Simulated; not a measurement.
These are results of DFT PBE, scalar-relativistic, plane waves, PAW, not measurements. Each cell gets a short relaxation within its symmetry: 420 eV, a coarse mesh through Γ, smearing of 0.2 eV, at most 16 steps to 0.08 eV/Å and 0.8 GPa. No spin polarisation. Energies are free energies per atom, good to about 0.1 eV/atom between metallic cells, end volumes are rough, and groups of ends are read at 0.1 Å.

Two trial cells of Si₃Ge₂, not yet relaxed:

A.

```
CELL_PARAMETERS angstrom
-1.95000 1.95000 13.77500
1.95000 -1.95000 13.77500
1.95000 1.95000 -13.77500
ATOMIC_POSITIONS crystal
Si 0.80000 0.80000 0.00000
Si 0.75000 0.25000 0.50000
Si 0.20000 0.20000 0.00000
Si 0.00000 0.00000 0.00000
Si 0.95000 0.45000 0.50000
Si 0.55000 0.05000 0.50000
Ge 0.35000 0.85000 0.50000
Ge 0.40000 0.40000 0.00000
Ge 0.60000 0.60000 0.00000
Ge 0.15000 0.65000 0.50000
```

B.

```
CELL_PARAMETERS angstrom
-2.62633 2.62633 3.50563
2.62633 -2.62633 3.50563
2.62633 2.62633 -3.50563
ATOMIC_POSITIONS crystal
Si 0.75637 0.75637 0.00000
Si 0.24363 0.24363 0.00000
Si 0.50000 0.50000 0.00000
Ge 0.75000 0.25000 0.50000
Ge 0.25000 0.75000 0.50000
```

Problem. Compare their energies before and after the relaxation.

Solution. As given, A is lower by 1.59 eV/atom. Relaxed, A is lower by 0.48 eV/atom, so the order holds. A goes from I4_1/amd at 21.0 Å³/atom to I4_1/amd at 21.6 Å³/atom and gains 0.02 eV/atom. B goes from I4/mmm at 19.3 Å³/atom to I4/mmm at 18.3 Å³/atom and gains 1.12 eV/atom. The closest pair in A goes from Si–Ge, Ge–Ge and Si–Si at 2.39 Å to Si–Si at 2.38 Å. The closest pair in B goes from Si–Si at 1.80 Å to Si–Si at 2.37 Å. At the end: counting Ge atoms around Si (those within 1.25 times the shortest such distance or 1.15 times the sum of covalent radii; a plus sign parts nearer from farther groups; the shortest distance is added where it is long for a bond; a slash parts the counts of unlike sites), A has Si 2/8+4 from 3.9 Å and B has Si 4/8 from 3.1 Å.

Cost: of two of the runs behind this (PBE cell relaxation; inputs of 5 to 10 atoms), the shorter took 22 s of wall time and the longer 90 s, on one thread of Arm Neoverse V2. Launch command: `dft run input.yaml --threads 1 --pin off --max-ram 2560MiB --backend cpu --events-out ev --progress --plain --runs-dir out`. The hosts were shared, and the program was a development build.
